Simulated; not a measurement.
The calculation used DFT PBE, scalar-relativistic, plane waves, PAW. Cutoff 420 eV, Γ-centred meshes of about 0.25 Å⁻¹ or finer for metals and 0.3 Å⁻¹ for insulators (2π included), Gaussian smearing. No spin polarisation.

All energies are static (0 K, no zero-point motion).

Compare these two cells of BaTlN, each relaxed at this level.

A.

```yaml
crystal:
  lattice:
    - [3.89794, 0.00000, 0.00000]
    - [-1.94897, 3.37572, 0.00000]
    - [0.00000, 0.00000, 5.92044]
  atoms:
    - { symbol: Ba, position: [0.33333, 0.66667, 0.30192] }
    - { symbol: Tl, position: [0.00000, 0.00000, 0.83587] }
    - { symbol: N, position: [0.66667, 0.33333, 0.08034] }
```

B.

```yaml
crystal:
  lattice:
    - [6.52834, 0.00000, 0.00000]
    - [0.00000, 3.80950, 0.00000]
    - [0.00000, 0.00000, 6.41872]
  atoms:
    - { symbol: Ba, position: [0.25000, 0.50000, 0.79889] }
    - { symbol: Ba, position: [0.75000, 0.50000, 0.20111] }
    - { symbol: Tl, position: [0.25000, 0.00000, 0.25879] }
    - { symbol: Tl, position: [0.75000, 0.00000, 0.74121] }
    - { symbol: N, position: [0.00000, 0.00000, 0.00000] }
    - { symbol: N, position: [0.50000, 0.00000, 0.00000] }
```

**Question.** Which is lower in energy, and by how much?

**Answer.** B is lower, by 6 meV/atom. A has space group P3m1 (No. 156), 26.0 Å³/atom and a gap of 0.64 eV on its mesh; B has space group Pmma (No. 51), 26.6 Å³/atom and no gap. Counting N atoms around Ba and Tl (those within 1.25 times the shortest such distance or 1.15 times the sum of covalent radii, 1.27 where that leaves under three; the shortest distance is added where it exceeds 1.18 times the sum of covalent radii), A has Ba 3, Tl 3 from 2.7 Å and B has Ba 4, Tl 2. Both come from trial cells of a structure search, whose lowest cell (P4/nmm, 25.6 Å³/atom) lies 47 meV/atom below the lower of the two.

For metals, differences of a few meV/atom aren't resolved. These runs have no spin–orbit coupling, which can matter for Tl. Kohn–Sham gaps at this level usually fall short of measured ones. The missing spin–orbit coupling can work the other way here. With atoms moved at random, B came back. A had no clear such test and can be a saddle point. Some types were kept out of the candidates beforehand, so the set may lack a known form.

Cost: 3 of the runs behind this (PBE cell relaxation; inputs of 3 to 6 atoms) took 17 to 83 s of wall time each, on one thread of Intel Xeon 6975P-C (Granite Rapids). Launch command: `dft run input.yaml --threads 1 --pin off --max-ram 2560MiB --backend cpu --events-out ev --progress --plain --runs-dir out`. The hosts were shared, so the times are rough. The program was a development build.
